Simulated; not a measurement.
A 15-atom cell of Y5ScO9 built on the B-type structure (relaxed group Cm) at its r2SCAN geometry, run at 2 levels of theory. Note: simulated data, non-magnetic, for a generated structure that need not be the stable one.

The r2SCAN input:
```yaml
crystal:
  lattice:
    - [6.9211991549, -1.7228953412, -0.0590307883]
    - [6.9211991549, 1.7228953412, -0.0590307883]
    - [-1.579013203, 0.0, 8.3880932795]
  atoms:
    - { symbol: "Y", position: [0.3671454435, 0.3671454435, 0.5147885017] }
    - { symbol: "Y", position: [0.6371448727, 0.6371448727, 0.4893525676] }
    - { symbol: "Y", position: [0.9646741362, 0.9646741362, 0.186508335] }
    - { symbol: "Y", position: [0.3094835016, 0.3094835016, 0.8627672551] }
    - { symbol: "Y", position: [0.6837925063, 0.6837925063, 0.1297174393] }
    - { symbol: Sc, position: [0.0293517336, 0.0293517336, 0.8137709599] }
    - { symbol: O, position: [0.8795563654, 0.8795563654, 0.7223386511] }
    - { symbol: O, position: [0.1653322349, 0.1653322349, 0.9554847574] }
    - { symbol: O, position: [0.2145039233, 0.2145039233, 0.6172620973] }
    - { symbol: O, position: [0.5360044781, 0.5360044781, 0.676330456] }
    - { symbol: O, position: [0.4745023345, 0.4745023345, 0.3499289983] }
    - { symbol: O, position: [0.4960229273, 0.4960229273, 0.000273666] }
    - { symbol: O, position: [0.8204281185, 0.8204281185, 0.0292248321] }
    - { symbol: O, position: [0.795175057, 0.795175057, 0.3734101108] }
    - { symbol: O, position: [0.1268823772, 0.1268823772, 0.2788413722] }
kpoints:
  mp_grid: { grid: [8, 8, 4] }
  band_path:
    path:
      - [0.0, 0.0, 0.0]
      - [-0.2660921493, 0.2660921493, 0.0]
      - [0.2660921493, 0.7339078507, 0.0]
      - [0.5, 0.5, 0.0]
      - [0.5, 0.5, -0.5]
      - [0.2610454707, 0.7389545293, -0.5]
      - [-0.2610454707, 0.2610454707, -0.5]
      - [0.0, 0.0, -0.5]
      - [0.0, 0.5, -0.5]
    npoints: 1
hamiltonian:
  xc: r2scan
scf:
  occupations: { method: fixed }
  n_extra_bands: 7
output:
  forces: true
  stress: true
  eigenvalues: true
```

Main results, then, where recorded, the levels near the gap in eV from the Fermi energy (columns number the bands from 0), one row a point of the path (Γ, C, C₂, Y₂, M₂, D, D₂, A, L₂):
```
Crystal: 15 atoms, lattice volume = 199.726 Å³
Symmetry: 2 space group operations
Space group: Cm (ITA 8)
```
```
Basis set: ecut = 500 eV, 5053 PW (Γ), FFT grids on a1−a2, a2, a3
k-points: 78 of 256 (time reversal used)
SCF 1 converged in 9 iterations: F = -26590.718094 eV  dr2 = 5.25e-9
Free energy (F): -26590.718094 eV
Fermi energy:    8.972833 eV
--- Forces (eV/Å), atoms counted from 1 ---
  atom   1  Y     -0.00016      0.00000    -0.00276
  atom   2  Y       0.00054      0.00000    -0.00224
  atom   3  Y     -0.00064      0.00000      0.00010
  atom   4  Y     -0.00004      0.00000      0.00139
  atom   5  Y     -0.00049      0.00000      0.00169
  atom   6  Sc    -0.00059      0.00000      0.00153
  atom   7  O       0.00082      0.00000    -0.00031
  atom   8  O     -0.00047      0.00000    -0.00114
  atom   9  O     -0.00006      0.00000      0.00102
  atom  10  O     -0.00040      0.00000      0.00026
  atom  11  O       0.00026      0.00000      0.00128
  atom  12  O       0.00075      0.00000    -0.00142
  atom  13  O       0.00009      0.00000    -0.00131
  atom  14  O       0.00011      0.00000      0.00176
  atom  15  O       0.00026      0.00000      0.00013
--- Stress (GPa, compression-positive) ---
        0.004381       0.000000       0.000655
        0.000000       0.009213       0.000000
        0.000656       0.000000       0.009878
  P = ⅓ Tr σ = 0.0078 GPa (0.078 kbar)
```
```tsv
band_57	band_58	band_59	band_60	band_61	band_62
-0.304	-0.068	0.000	4.612	5.181	5.372
-0.461	-0.419	-0.159	5.185	5.361	5.746
-0.461	-0.419	-0.159	5.185	5.361	5.746
-0.435	-0.328	-0.268	4.420	5.149	5.364
-0.366	-0.319	-0.083	4.707	4.930	5.504
-0.552	-0.428	-0.243	5.245	5.383	5.845
-0.552	-0.428	-0.243	5.245	5.383	5.845
-0.417	-0.149	-0.067	4.811	5.245	5.362
-0.603	-0.394	-0.196	5.255	5.399	5.783
```

r2SCAN gives an indirect gap of 4.42 eV, from Γ to Y₂; the least direct gap is 4.61 eV at Γ.

Problem. Another run on the same cell gave
```
Basis set: ecut = 420 eV, 3909 PW (Γ), FFT grids on a1−a2, a2, a3
k-points: 14 of 32 (time reversal used)
SCF 1 stopped early in 3 iterations: F = -26516.721611 eV  dr2 = 6.16e-4
SCF 2 stopped early in 8 iterations: F = -26528.660092 eV  dr2 = 5.13e-6
hybrid outer 1: dexx = +8.351e-2 eV, tail = 1.09e-4 eV
SCF 3 converged in 7 iterations: F = -26528.659922 eV  dr2 = 1.94e-9
hybrid outer 2: dexx = +3.066e-6 eV, tail = 3.76e-8 eV, Δε = 2.93e-3 eV, ΔF = 4.34e-3 eV/Å
Free energy (F): -26528.659922 eV
Fermi energy:    8.241585 eV
--- Forces (eV/Å), atoms counted from 1 ---
  atom   1  Y     -0.07190      0.00000    -0.07166
  atom   2  Y       0.05007      0.00000      0.03645
  atom   3  Y       0.04360      0.00000      0.02493
  atom   4  Y     -0.04626      0.00000      0.02177
  atom   5  Y       0.04292      0.00000    -0.02289
  atom   6  Sc    -0.00899      0.00000    -0.01153
  atom   7  O       0.05765      0.00000      0.02269
  atom   8  O     -0.02202      0.00000      0.03469
  atom   9  O       0.00132      0.00000    -0.03058
  atom  10  O     -0.01625      0.00000      0.01498
  atom  11  O       0.00533      0.00000    -0.04682
  atom  12  O     -0.01274      0.00000      0.02796
  atom  13  O       0.02639      0.00000    -0.01981
  atom  14  O       0.00970      0.00000      0.06043
  atom  15  O     -0.05887      0.00000    -0.04062
--- Stress (GPa, compression-positive) ---
       -1.053551       0.000000      -0.178352
        0.000000      -1.136903       0.000000
       -0.178352       0.000000      -1.095234
  P = ⅓ Tr σ = -1.0952 GPa (-10.952 kbar)
```
```tsv
band_57	band_58	band_59	band_60	band_61	band_62
-0.319	-0.053	0.000	5.718	6.269	6.469
-0.525	-0.418	-0.204	6.366	6.625	6.947
-0.525	-0.418	-0.204	6.366	6.625	6.947
-0.436	-0.351	-0.285	5.496	6.316	6.496
-0.373	-0.331	-0.089	5.786	6.096	6.624
-0.561	-0.474	-0.296	6.431	6.673	7.001
-0.561	-0.474	-0.296	6.431	6.673	7.001
-0.420	-0.148	-0.071	5.984	6.334	6.449
-0.610	-0.443	-0.240	6.439	6.703	6.932
```
Which level of theory and mesh gave it?

Solution. It is HSE06, judged by the exchange loop and the size of the gap (a near hybrid could fit too), on 4×4×2; the blocks that differ from the first input, but for the band path:
```yaml
kpoints:
  mp_grid: { grid: [4, 4, 2] }
hamiltonian:
  xc: hse06
```
HSE06 gives an indirect gap of 5.50 eV, from Γ to Y₂; the least direct gap is 5.72 eV at Γ. With the atoms held, the mean pressure is -1.1 GPa (compression positive). The stress of a hybrid is loosely converged here.

Small level splittings and stresses of the hybrids carry the error of their coarser meshes.

Totals of different functionals can't be compared.

The meshes of the hybrids are coarse, so their gaps aren't converged to the digits shown.

Timing: 5 timed runs behind this (inputs of 15 atoms) took 21 s to 2.2 min of wall time each (median 94 s), on one NVIDIA H100 GPU, with 2 threads of AMD EPYC 7R13 (Zen 3). For example: r2SCAN single point, 21 s; HSE06 single point, 94 s; r2SCAN relaxation, 2.2 min. This isn't a like-for-like benchmark. The hosts were shared, so the times are rough. The program was a development build.
